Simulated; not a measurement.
rocksalt-structured YAs

Level of theory: DFT, PBE, scalar-relativistic, no spin polarisation; plane waves to 420 eV with PAW datasets, 10×10×10 k-mesh, Gaussian smearing of 0.05 eV; PAW files: the program's generated set soft_2.

```xyz
2
Lattice="0.0000 2.9130 2.9130 2.9130 0.0000 2.9130 2.9130 2.9130 0.0000" Properties=species:S:1:pos:R:3 pbc="T T T"
Y     2.9130    2.9130    2.9130
As    0.0000    0.0000    0.0000
```

The start was a prototype's sites filled with these elements; the Crystallography Open Database holds the compound in this structure.

The run above is the reference. The same cell was run again with other input settings; several of them aren't fit for production, so the rows show the settings' effect and aren't properties of the material.

| keys changed | outcome | ΔE (meV/atom) | P (GPa) | gap on the mesh (eV) | cell moment (μB) | largest force component (eV/Å) | SCF iterations | rough core-seconds | new warnings |
| --- | --- | --- | --- | --- | --- | --- | --- | --- | --- |
| none (reference) | converged | 0.0 | 0.0 | metal | – | 0.000 | – | – | – |
| hamiltonian.hubbard: {"sites": [{"species": "Y", "l": "d", "u_eff": 1.0}], "double_counting": "fll"} | converged | – | 1.4 | metal | – | 0.000 | 7 | 4 | filled band counts differ across k points |
| scf.occupations.width: 0.05 → null; scf.occupations.method: "gaussian" → "tetrahedron"; scf.initial_density.chi_scale: 0.0; basis.xc_grid: 1 | converged | 0.4 | 0.0 | metal | – | 0.000 | 8 | 2.4 | band table not solved further; tetrahedron derivatives may miss energy slope |
| hamiltonian.hubbard: {"sites": [{"species": "Y", "l": "d", "u_eff": 3.0}], "double_counting": "fll"} | converged | – | 4.4 | metal | – | 0.000 | 7 | 3 | filled band counts differ across k points |
| hamiltonian.xc: "pbe" → "lda"; scf.occupations.width: 0.05 → null; scf.occupations.method: "gaussian" → "tetrahedron_uncorrected"; basis.ecutwfc: 420 → "51.4 Ry" | converged | – | -5.1 | metal | – | 0.000 | 7 | 4 | band table not solved further |
| basis.ecutrho_ratio: 4 → 9; hamiltonian.pseudopotentials: {"kind": "nc"} | converged | – | -4.9 | metal | – | 0.000 | 8 | 2.1 | cutoff below recommended |
| scf.lower_state_search: "standard" | converged | 0.0 | 0.0 | metal | – | 0.000 | 6 | 2.6 | – |
| basis.ecutwfc: 420 → "29.4 Ry" | converged | 0.1 | 0.0 | metal | – | 0.000 | 6 | 1.9 | cutoff below recommended |

These changes also left energy (to 0.1 meV/atom), pressure, gap, moment and forces as in the reference: scf.eigensolver.kind: "davidson"; basis.precision: "f64".

ΔE is the energy with the smearing extrapolated to zero. It is left out where the change alters the Hamiltonian or the spin treatment. The varied runs start from atomic densities (corrected by the program's trained start where that serves), with the default search for lower states unless a row changes it.

Question: What happens with these changes: scf.initial_density.chi_scale: 0.0; basis.ecutwfc: 420 → "550 eV"; basis.xc_grid: 1?

Answer: outcome converged, ΔE (meV/atom) -0.3, P (GPa) 0.0, gap on the mesh (eV) metal, largest force component (eV/Å) 0.000, SCF iterations 8, rough core-seconds 3.

Other pseudopotential files need their own cutoff; where it is too low, pressure and moments show the cutoff and not the files.

Hardware used for the timed runs behind this: 2 threads of Arm Neoverse V2. The hosts were shared, and the program was a development build.
